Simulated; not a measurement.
Two states of TiAsO

```xyz
6
Lattice="3.4796 0.0000 0.0000 -0.0614 5.8904 0.0000 0.0000 0.0000 18.8077" Properties=species:S:1:pos:R:3 pbc="T T T"
As    1.7204    3.6189   10.2648
As    3.4175    2.2288    8.5229
O     0.0219    5.6507   10.3077
O     1.7759    5.8004    8.5917
Ti    1.6741    0.9302   10.2193
Ti    3.3273    5.0726    8.5000
```

Method: r2SCAN, dipole correction along c; PAW, plane waves to 500 eV, 5×3×1 Γ-centred mesh, gaussian occupations (width 0.1544 eV), atoms fixed.

State A: Ti5 up, Ti6 up (collinear spin). State B: Ti5 up, Ti6 down (collinear spin).

Question: Which state is lower, and how do they differ?

Answer: State A is lower by 17.8 meV an atom at zero smearing.

```csv
state,free energy (meV/atom),largest moment in a small sphere (μB),net moment (μB/cell),gap on mesh (eV),pressure (GPa),largest force (eV/Å)
A,0.0,0.64,1.99,0.03 (under the smearing),0.7,4.25
B,17.4,0.46,0.09,0.11,0.7,4.10
```

Origin: a slab in vacuum, so it need not be a known compound. Caveats: the exchange-correlation potential is rough where the density is thin; the k mesh is coarse if the cell is a metal; atoms or cell far from equilibrium; wide smearing; stress is the mean over slab and vacuum; the gap is not wide against the smearing.

Of two timed runs behind this (inputs of 6 atoms), the shorter took 4.6 min of wall time and the longer 4.7 min, on one thread (processor not recorded). The program was a development build.
